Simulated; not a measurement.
**A strain series on ZnSe (zincblende): uniaxial along [111], other directions held**

ZnSe built on the zincblende prototype, relaxed with r2SCAN, then strained (uniaxial along [111], other directions held; changes of length per length, axes as in the cell below) with the atoms relaxed again within the symmetry that is left. It is cubic, F-43m (No. 216); conventional cell a = 5.665 Å, 22.72 Å³ an atom. Zn is surrounded by 4 Se at 2.45 Å; Se is surrounded by 4 Zn at 2.45 Å. The values are computed, spin-unpolarised, and not measurements.

```
Zn Se
1.0
     0.00000    2.83242    2.83242
     2.83242    0.00000    2.83242
     2.83242    2.83242    0.00000
Zn Se
1 1
Cartesian
  0.0000 0.0000 0.0000
  1.4162 1.4162 1.4162
```

Gaps are the least over each mesh (PBE 8×8×8, r2SCAN 8×8×8, HSE06 6×6×6 when unstrained) and the special points, which keep their unstrained names; stress is the change from the unstrained cell, compression positive.

| strain (%) | gap, PBE (eV) | gap, r2SCAN (eV) | gap, HSE06 (eV) | edges, HSE06 | stress along the strain, r2SCAN (GPa) | energy rise, r2SCAN (meV/atom) |
| --- | --- | --- | --- | --- | --- | --- |
| -4.52 | 1.281 | 1.855 | 2.406 | Γ | +5.79 | 18.4 |
| -3.38 | 1.289 | 1.865 | 2.418 | Γ | +4.29 | 10.2 |
| -1.14 | 1.295 | 1.872 | 2.425 | Γ | +1.41 | 1.2 |
| 0.0 | 1.294 | 1.869 | 2.422 | Γ | 0.00 | 0.0 |
| +1.38 | 1.211 | 1.781 | 2.329 | Γ | -1.62 | 1.6 |
| +5.16 | 0.980 | 1.528 | 2.064 | Γ | -5.60 | 21.2 |

Between zero and the nearest strains the slope of the HSE06 gap against strain is -0.003 eV per percent for negative and -0.067 for positive strain.

Spin-orbit coupling is left out.

The meshes of the hybrids are coarse, so their gaps aren't converged to the digits shown.

Wall time of the runs with 2 atoms in the input: PBE single point (6 runs), 1.8 to 2.2 s each; r2SCAN single point (6 runs), 4 to 6.7 s each; HSE06 single point (6 runs), 42 to 90 s each. They ran on 4 threads of Intel Xeon at 2.5 GHz (Skylake/Cascade Lake), where recorded. Launch command of the longest: `dft run input.yaml --threads 4 --pin off --max-ram 4608MiB --backend cpu --events-out ev --progress --plain --runs-dir out`. This isn't a like-for-like benchmark. Some hosts were shared, and the program was a development build.
